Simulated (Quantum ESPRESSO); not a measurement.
# GaSb (F-43m): phonons by linear response, part 2 of 5

How does GaSb (F-43m) vibrate, and is this structure a minimum?

Quantum ESPRESSO 7.5; DFT LDA, scalar-relativistic, plane waves, PseudoDojo norm-conserving pseudopotentials.

So far. Step 2 (A probe with smearing): A gap of 0.46 eV opens on this mesh, so the crystal is taken as an insulator; the start stands at -1.8 GPa. Step 4 (Ground state): The cell stands at 0.0030 GPa, close enough for phonons.

The database entry behind the starting cell differs from later determinations by our own check (about 0.4 % long), so it need not match the best structure at ambient conditions.

## (5) Phonons on a q mesh

Linear response treats each wavevector in the unit cell, with no supercell; the 2×2×2 mesh fixes the range of the force constants to be had.

Contents of ph.in:

```
phonons
&INPUTPH
  prefix = 'x'
  outdir = './tmp'
  fildyn = 'x.dyn'
  tr2_ph = 1.0d-18
  epsil  = .true.
  ldisp  = .true.
  nq1    = 2
  nq2    = 2
  nq3    = 2
/
```

Started as:

```sh
$ OMP_NUM_THREADS=1 mpirun -n 4 ph.x -nk 4 -in ph.in > ph.out
```

Numbers of over 12 decimals in the logs are rounded to 6 here.

What it wrote:

```text
[banners, grids, parts of the stress and lines that vanish by symmetry left out]
[banner, memory and clock lines left out]
Program PHONON v.7.5

     ./tmp/x.save/

     IMPORTANT: XC functional enforced from input :
     Exchange-correlation= PW
                           (   1   4   0   0   0   0   0)
     Any further DFT definition will be discarded
     Please, verify this is what you really want

     G-vector sticks info

     Reading collected, re-writing distributed wavefunctions in ./tmp/

     Dynamical matrices for ( 2, 2, 2)  uniform grid of q-points
     (   3 q-points):
       N         xq(1)         xq(2)         xq(3)
       1   0.000000000   0.000000000   0.000000000
       2   0.353553391  -0.353553391   0.353553391
       3   0.000000000  -0.707106781   0.000000000

     Number and degeneracy of irreps per q-point
       N         xq(1)         xq(2)         xq(3)   N irreps
       1   0.000000000   0.000000000   0.000000000       2
        3   3
       2   0.353553391  -0.353553391   0.353553391       4
        1   1   2   2
       3   0.000000000  -0.707106781   0.000000000       4
        1   1   2   2

     Calculation of q =    0.0000000   0.0000000   0.0000000

     phonons

     bravais-lattice index     =            0
     lattice parameter (alat)  =       8.0800  a.u.
     unit-cell volume          =     373.0116 (a.u.)^3
     number of atoms/cell      =            2
     number of atomic types    =            2
     kinetic-energy cut-off    =      92.0000  Ry
     charge density cut-off    =     368.0000  Ry
     convergence threshold     =      1.0E-18
     beta                      =       0.7000
     number of iterations used =            4
     Exchange-correlation= PW
                           (   1   4   0   0   0   0   0)

     celldm(1)=    8.08002  celldm(2)=    0.00000  celldm(3)=    0.00000
     celldm(4)=    0.00000  celldm(5)=    0.00000  celldm(6)=    0.00000

     crystal axes: (cart. coord. in units of alat)
               a(1) = ( -0.7071  0.0000  0.7071 )
               a(2) = (  0.0000  0.7071  0.7071 )
               a(3) = ( -0.7071  0.7071  0.0000 )

     reciprocal axes: (cart. coord. in units 2 pi/alat)
               b(1) = ( -0.7071 -0.7071  0.7071 )
               b(2) = (  0.7071  0.7071  0.7071 )
               b(3) = ( -0.7071  0.7071 -0.7071 )

     Atoms inside the unit cell:

     Cartesian axes

     site n.  atom      mass           positions (alat units)
        1  Ga     69.7230   tau(    1) = (    0.00000    0.00000    0.00000  )
        2  Sb    121.7600   tau(    2) = (   -0.35355    0.35355    0.35355  )

     Computing dynamical matrix for
                    q = (   0.0000000   0.0000000   0.0000000 )

     25 Sym.Ops. (with q -> -q+G )

     G cutoff =  608.5734  (  44399 G-vectors)     FFT grid: ( 50, 50, 50)
     number of k points=    60

     PseudoPot. # 1 for Ga read from file:
     ./pseudo/Ga.upf
     Pseudo is Norm-conserving + core correction, Zval = 13.0

     PseudoPot. # 2 for Sb read from file:
     ./pseudo/Sb.upf
     Pseudo is Norm-conserving + core correction, Zval = 15.0

     Mode symmetry, T_d (-43m)  point group:

     Electric field:
     Dielectric constant
     Born effective charges in two ways

     Atomic displacements:
     There are    2 irreducible representations

     Representation     1      3 modes -  To be done

     Representation     2      3 modes -  To be done

     Alpha used in Ewald sum =   2.8000

     Electric Fields Calculation

      iter #   1   av.it.:   8.7
      thresh= 1.000E-02 alpha_mix =  0.700 |ddv_scf|^2 =  1.465E-07

      [... iterations left out ...]
      iter #   9   av.it.:  16.8
      thresh= 1.303E-10 alpha_mix =  0.700 |ddv_scf|^2 =  1.179E-19

     End of electric fields calculation

          Dielectric constant in cartesian axis

          (      19.042384163      -0.000000000      -0.000000000 )
          (      -0.000000000      19.042384163       0.000000000 )
          (      -0.000000000       0.000000000      19.042384163 )

          Effective charges (d Force / dE) in cartesian axis without acoustic sum rule applied (asr)

           atom    1  Ga    Mean Z*:        1.64048
      Ex  (        1.64048       -0.00000        0.00000 )
      Ey  (        0.00000        1.64048       -0.00000 )
      Ez  (        0.00000       -0.00000        1.64048 )
           atom    2  Sb    Mean Z*:       -1.65713
      Ex  (       -1.65713        0.00000       -0.00000 )
      Ey  (        0.00000       -1.65713       -0.00000 )
      Ez  (       -0.00000       -0.00000       -1.65713 )

          Effective charges Sum: Mean:       -0.01665
             -0.01665        0.00000       -0.00000
              0.00000       -0.01665       -0.00000
              0.00000       -0.00000       -0.01665

          Effective charges (d Force / dE) in cartesian axis with asr applied:
           atom    1  Ga    Mean Z*:        1.64880
      E*x (        1.64880       -0.00000        0.00000 )
      E*y (       -0.00000        1.64880        0.00000 )
      E*z (        0.00000       -0.00000        1.64880 )
           atom    2  Sb    Mean Z*:       -1.64880
      E*x (       -1.64880        0.00000       -0.00000 )
      E*y (        0.00000       -1.64880       -0.00000 )
      E*z (       -0.00000        0.00000       -1.64880 )

     Representation #   1 modes #   1   2   3

     Self-consistent Calculation

      iter #   1   av.it.:   9.6
      thresh= 1.000E-02 alpha_mix =  0.700 |ddv_scf|^2 =  1.904E-06

      [... iterations left out ...]
      iter #   9   av.it.:  16.3
      thresh= 1.759E-10 alpha_mix =  0.700 |ddv_scf|^2 =  1.986E-20

     End of self-consistent calculation

     Convergence has been achieved

     Representation #   2 modes #   4   5   6

     Self-consistent Calculation

      iter #   1   av.it.:   9.9
      thresh= 1.000E-02 alpha_mix =  0.700 |ddv_scf|^2 =  2.120E-06

      [... iterations left out ...]
      iter #   9   av.it.:  16.8
      thresh= 1.440E-10 alpha_mix =  0.700 |ddv_scf|^2 =  9.863E-20

     End of self-consistent calculation

     Convergence has been achieved

     Number of q in the star =    1
     List of q in the star:
          1   0.000000000   0.000000000   0.000000000

          Dielectric constant in cartesian axis

          (      19.042384163      -0.000000000      -0.000000000 )
          (      -0.000000000      19.042384163       0.000000000 )
          (      -0.000000000       0.000000000      19.042384163 )

          Effective charges (d Force / dE) in cartesian axis without acoustic sum rule applied (asr)

           atom    1  Ga    Mean Z*:        1.64048
      Ex  (        1.64048       -0.00000        0.00000 )
      Ey  (        0.00000        1.64048       -0.00000 )
      Ez  (        0.00000       -0.00000        1.64048 )
           atom    2  Sb    Mean Z*:       -1.65713
      Ex  (       -1.65713        0.00000       -0.00000 )
      Ey  (        0.00000       -1.65713       -0.00000 )
      Ez  (       -0.00000       -0.00000       -1.65713 )

          Effective charges Sum: Mean:       -0.01665
             -0.01665        0.00000       -0.00000
              0.00000       -0.01665       -0.00000
              0.00000       -0.00000       -0.01665

          Effective charges (d Force / dE) in cartesian axis with asr applied:
           atom    1  Ga    Mean Z*:        1.64880
      E*x (        1.64880       -0.00000        0.00000 )
      E*y (       -0.00000        1.64880        0.00000 )
      E*z (        0.00000       -0.00000        1.64880 )
           atom    2  Sb    Mean Z*:       -1.64880
      E*x (       -1.64880        0.00000       -0.00000 )
      E*y (        0.00000       -1.64880       -0.00000 )
      E*z (       -0.00000        0.00000       -1.64880 )

          Effective charges (d P / du) in cartesian axis

           atom      1Ga
      Px  (        1.64048        0.00000        0.00000 )
      Py  (       -0.00000        1.64048        0.00000 )
      Pz  (        0.00000       -0.00000        1.64048 )
           atom      2Sb
      Px  (       -1.65715        0.00000       -0.00000 )
      Py  (        0.00000       -1.65715        0.00000 )
      Pz  (       -0.00000        0.00000       -1.65715 )

     Diagonalizing the dynamical matrix

     q = (    0.000000000   0.000000000   0.000000000 )

 **************************************************************************
     freq (    1) =      -0.052495 [THz] =      -1.751040 [cm-1]
     freq (    2) =      -0.052495 [THz] =      -1.751040 [cm-1]
     freq (    3) =      -0.052495 [THz] =      -1.751040 [cm-1]
     freq (    4) =       6.786845 [THz] =     226.384781 [cm-1]
     freq (    5) =       6.786845 [THz] =     226.384781 [cm-1]
     freq (    6) =       6.786845 [THz] =     226.384781 [cm-1]
 **************************************************************************

     Mode symmetry, T_d (-43m)  point group:

     freq (   1-   3) =         -1.8  [cm-1]   --> T_2  G_15 P_4   I+R
     freq (   4-   6) =        226.4  [cm-1]   --> T_2  G_15 P_4   I+R

     Calculation of q =    0.3535534  -0.3535534   0.3535534
     [... set-up and bands at k+q left out ...]

     Mode symmetry, C_3v (3m)   point group:

     Atomic displacements:
     There are    4 irreducible representations

     Representation     1      1 modes -  To be done

     Representation     2      1 modes -  To be done

     Representation     3      2 modes -  To be done

     Representation     4      2 modes -  To be done

     Message from routine init_vloc:
     Interpolation table for Vloc re-allocated

     Alpha used in Ewald sum =   2.8000

     Representation #   1 mode #   1

     Self-consistent Calculation

      iter #   1   av.it.:  10.5
      thresh= 1.000E-02 alpha_mix =  0.700 |ddv_scf|^2 =  1.933E-04

      [... iterations left out ...]
      iter #  15   av.it.:  15.0
      thresh= 1.789E-10 alpha_mix =  0.700 |ddv_scf|^2 =  6.189E-20

     End of self-consistent calculation

     Convergence has been achieved

     Representation #   2 mode #   2

     Self-consistent Calculation

[...]
[... iterations left out ...]
[...]
End of self-consistent calculation

     Convergence has been achieved

     Representation #   3 modes #   3   4

     Self-consistent Calculation

[...]
[... iterations left out ...]
[...]
End of self-consistent calculation

     Convergence has been achieved

     Representation #   4 modes #   5   6

     Self-consistent Calculation

[...]
[... iterations left out ...]
[...]
End of self-consistent calculation

     Convergence has been achieved

     Number of q in the star =    4
     List of q in the star:
          1   0.353553391  -0.353553391   0.353553391
          2  -0.353553391   0.353553391   0.353553391
          3   0.353553391   0.353553391  -0.353553391
          4  -0.353553391  -0.353553391  -0.353553391

     Diagonalizing the dynamical matrix

     q = (    0.353553391  -0.353553391   0.353553391 )

 **************************************************************************
     freq (    1) =       1.288009 [THz] =      42.963347 [cm-1]
     freq (    2) =       1.288009 [THz] =      42.963347 [cm-1]
     freq (    3) =       4.627172 [THz] =     154.345838 [cm-1]
     freq (    4) =       6.045444 [THz] =     201.654319 [cm-1]
     freq (    5) =       6.568593 [THz] =     219.104664 [cm-1]
     freq (    6) =       6.568593 [THz] =     219.104664 [cm-1]
 **************************************************************************

     Mode symmetry, C_3v (3m)   point group:

     freq (   1-   2) =         43.0  [cm-1]   --> E    L_3
     freq (   3-   3) =        154.3  [cm-1]   --> A_1  L_1
     freq (   4-   4) =        201.7  [cm-1]   --> A_1  L_1
     freq (   5-   6) =        219.1  [cm-1]   --> E    L_3

     Calculation of q =    0.0000000  -0.7071068   0.0000000
     [... set-up and bands at k+q left out ...]

     Mode symmetry, D_2d (-42m) point group:

     Atomic displacements:
     There are    4 irreducible representations

     Representation     1      1 modes -  To be done

     Representation     2      1 modes -  To be done

     Representation     3      2 modes -  To be done

     Representation     4      2 modes -  To be done

     Alpha used in Ewald sum =   2.8000

     Representation #   1 mode #   1

     Self-consistent Calculation

[...]
[... iterations left out ...]
[...]
End of self-consistent calculation

     Convergence has been achieved

     Representation #   2 mode #   2

     Self-consistent Calculation

[...]
[... iterations left out ...]
[...]
End of self-consistent calculation

     Convergence has been achieved

     Representation #   3 modes #   3   4

     Self-consistent Calculation

      iter #   1   av.it.:  10.0
      thresh= 1.000E-02 alpha_mix =  0.700 |ddv_scf|^2 =  7.420E-06

      [... iterations left out ...]
      iter #  10   av.it.:  16.1
      thresh= 1.019E-10 alpha_mix =  0.700 |ddv_scf|^2 =  1.696E-20

     End of self-consistent calculation

     Convergence has been achieved

     Representation #   4 modes #   5   6

     Self-consistent Calculation

      iter #   1   av.it.:  10.1
      thresh= 1.000E-02 alpha_mix =  0.700 |ddv_scf|^2 =  7.953E-06

      [... iterations left out ...]
      iter #   9   av.it.:  15.9
      thresh= 5.089E-10 alpha_mix =  0.700 |ddv_scf|^2 =  3.258E-19

     End of self-consistent calculation

     Convergence has been achieved

     Number of q in the star =    3
     List of q in the star:
          1   0.000000000  -0.707106781   0.000000000
          2   0.000000000   0.000000000  -0.707106781
          3  -0.707106781   0.000000000  -0.000000000

     Diagonalizing the dynamical matrix

     q = (    0.000000000  -0.707106781   0.000000000 )

 **************************************************************************
     freq (    1) =       1.605250 [THz] =      53.545390 [cm-1]
     freq (    2) =       1.605250 [THz] =      53.545390 [cm-1]
     freq (    3) =       4.798623 [THz] =     160.064826 [cm-1]
     freq (    4) =       6.233265 [THz] =     207.919329 [cm-1]
     freq (    5) =       6.297118 [THz] =     210.049249 [cm-1]
     freq (    6) =       6.297118 [THz] =     210.049249 [cm-1]
 **************************************************************************

     Mode symmetry, D_2d (-42m) point group:

     freq (   1-   2) =         53.5  [cm-1]   --> E    X_5  W_3
     freq (   3-   3) =        160.1  [cm-1]   --> A_1  X_1  W_1
     freq (   4-   4) =        207.9  [cm-1]   --> B_2  X_3  W_2
     freq (   5-   6) =        210.0  [cm-1]   --> E    X_5  W_3
```

Run time: 36 min. Hardware: 4 MPI ranks of Intel Xeon 6975P-C (Granite Rapids), shared host; 2.4 h of CPU time.

This step gave:

```yaml
miss_of_the_charge_sum_rule: 0.01665 e
largest_acoustic_frequency_at_the_zone_centre_before_the_sum_rule: -1.75 cm⁻¹
highest_optical_zone_centre_mode_no_lo_to_term: 226.4 cm⁻¹
lowest_optical_zone_centre_mode: 226.4 cm⁻¹
mean_high_frequency_dielectric_constant: 19.04
largest_born_charge_in_size_third_of_the_trace: 1.657 e
lowest_mode_on_the_q_mesh_acoustic_ones_at_the_zone_centre_apart: 42.96 cm⁻¹
```

Frequencies (cm⁻¹) at each irreducible wavevector; negative means imaginary. Frequencies by wavevector:

```csv
q (fractions),star,mode 1,mode 2,mode 3,mode 4,mode 5,mode 6
0 0 0,1,-1.75,-1.75,-1.75,226.4,226.4,226.4
0 0 -0.5,4,42.96,42.96,154.3,201.7,219.1,219.1
0 -0.5 -0.5,3,53.55,53.55,160.1,207.9,210.1,210.1
```

Born charge (rows field, columns displacement), before the sum rule (e), principal values of the symmetric part by kind of site:

| atom | atoms with these values | low | middle | high | mean |
| --- | --- | --- | --- | --- | --- |
| Ga1 | 1 | 1.64 | 1.64 | 1.64 | 1.64 |
| Sb2 | 1 | -1.66 | -1.66 | -1.66 | -1.66 |

In full for Ga1:

```
1.64 0.00 0.00
0.00 1.64 0.00
0.00 0.00 1.64
```

High-frequency dielectric tensor:

```
19.04  0.00  0.00
 0.00 19.04  0.00
 0.00  0.00 19.04
```

The acoustic modes at Γ come out as far as 1.8 cm⁻¹ from zero, where they should vanish, a small numerical error; the Born charges miss their sum rule by 0.017 e, which is good.

## (6) Fourier transform to real space

The dynamical matrices of the mesh are Fourier-transformed to force constants in real space, after the long-range dipole part is taken out.

Contents of q2r.in:

```
&INPUT
  fildyn = 'x.dyn'
  zasr   = 'simple'
  flfrc  = 'x.fc'
/
```

Started as:

```sh
$ q2r.x < q2r.in > q2r.out
```

What it wrote:

```text
[banners, grids, parts of the stress and lines that vanish by symmetry left out]
[banner, memory and clock lines left out]
Program Q2R v.7.5

  reading grid info from file x.dyn0

  reading force constants from file x.dyn1
 macroscopic fields = T
  19.04238  -0.00000  -0.00000
  -0.00000  19.04238   0.00000
[...]
na=            1
[...]
na=            2
[...]
0.00000  -1.65713  -0.00000
  -0.00000  -0.00000  -1.65713
  alpha Ewald:    1.653732
  nqs=            1
 q=   0.00000000  0.00000000  0.00000000
  reading force constants from file x.dyn2
  alpha Ewald:    1.653732
  nqs=            4
 q=   0.35355339 -0.35355339  0.35355339
[...]
reading force constants from file x.dyn3
  alpha Ewald:    1.653732
  nqs=            3
[...]
q=   0.00000000  0.00000000 -0.70710678
 q=  -0.70710678  0.00000000 -0.00000000

      q-space grid ok, #points =    8

      fft-check warning: sum of imaginary terms = 1.214853E-10
```

Wall time 0.65 s (1 thread).

## (7) Dispersion

From the force constants any wavevector is cheap; points of the mesh come back as solved, but for the sum rule and, in polar crystals, the LO-TO term at Γ; the rest is interpolation.

Contents of matdyn.in:

```
&INPUT
  asr              = 'simple'
  flfrc            = 'x.fc'
  flfrq            = 'x.freq'
  flvec            = 'x.modes'
  q_in_band_form   = .true.
  q_in_cryst_coord = .true.
/
8
  0.0000000   0.0000000   0.0000000  12  ! GAMMA
  0.0000000   0.5000000   0.5000000  12  ! X
  0.0000000   0.6250000   0.3750000   1  ! U
 -0.3750000   0.3750000   0.0000000  12  ! K
  0.0000000   0.0000000   0.0000000  12  ! GAMMA
  0.0000000   0.5000000   0.0000000  12  ! L
 -0.2500000   0.5000000   0.2500000  12  ! W
  0.0000000   0.5000000   0.5000000   1  ! X
```

Started as:

```sh
$ matdyn.x -in matdyn.in > matdyn.out
```

What it wrote:

```text
[banner, memory and clock lines left out]
Program MATDYN v.7.5

 mass for atomic type   1 not given; uses mass from file x.fc
 mass for atomic type   2 not given; uses mass from file x.fc
```

Elapsed: 0.63 s, on 1 thread.

This step gave:

```
lowest frequency on the path : 0 cm⁻¹
```

Matdyn.x, sum rule simple. Phonon branches along the path, in cm⁻¹:

```csv
point,branch 1,branch 2,branch 3,branch 4,branch 5,branch 6
Γ,0,0,0,226,226,233
halfway,38,38,102,219,219,227
X,54,54,160,208,210,210
halfway,53,68,158,200,211,216
U,51,89,152,191,213,220
jump to K,51,89,152,191,213,220
halfway,33,59,104,218,222,222
Γ,0,0,0,226,226,233
halfway,30,30,95,223,223,224
L,43,43,154,202,219,219
halfway,50,79,149,194,216,221
W,74,82,151,188,212,221
halfway,64,68,156,196,211,218
X,54,54,160,208,210,210
```

The phonon branches as a text plot (rows in cm⁻¹):

```
    228 |********                ************
    218 |    ******    ***********          ********************
    208 |         ********    **               **       *********
    199 |              **    *                   ******      ***
    189 |                ****                          ******
    179 |
    170 |
    160 |           *****                                     ***
    150 |          *     ***                     *************
    141 |         *         **                  *
    131 |        *            *                *
    121 |       *                             *
    111 |                      *             *
    102 |      *                *
     92 |                 ****   *          *           *
     82 |     *          *    *            *          ** ****
     73 |    *          *      *  *                  *    ****
     63 |              *        *         *             **   **
     53 |   *     **********       *     *         ** **       **
     44 |       **          ***  *  *          *******
     34 |  *  **               ** *     *   ***
     24 |   **                   *** **   **
     15 | **                       **   **
      5 |**                          ***
         Γ           X  U|K            Γ         L        W     X
```

All branches are real along the path.

[end of part 2 of 5]

[Host names and launcher messages were left out of these logs when they were recorded.]

[Logs are printed without paths, hosts, clocks, repeated set-up lines and the standing remarks that a program may print on its own settings, such as how far it seeks lower states.]

[Hosts, paths, dates, database ids (printed as entryN), source tags and the programs' standing remarks are cut or masked in the printed files.]
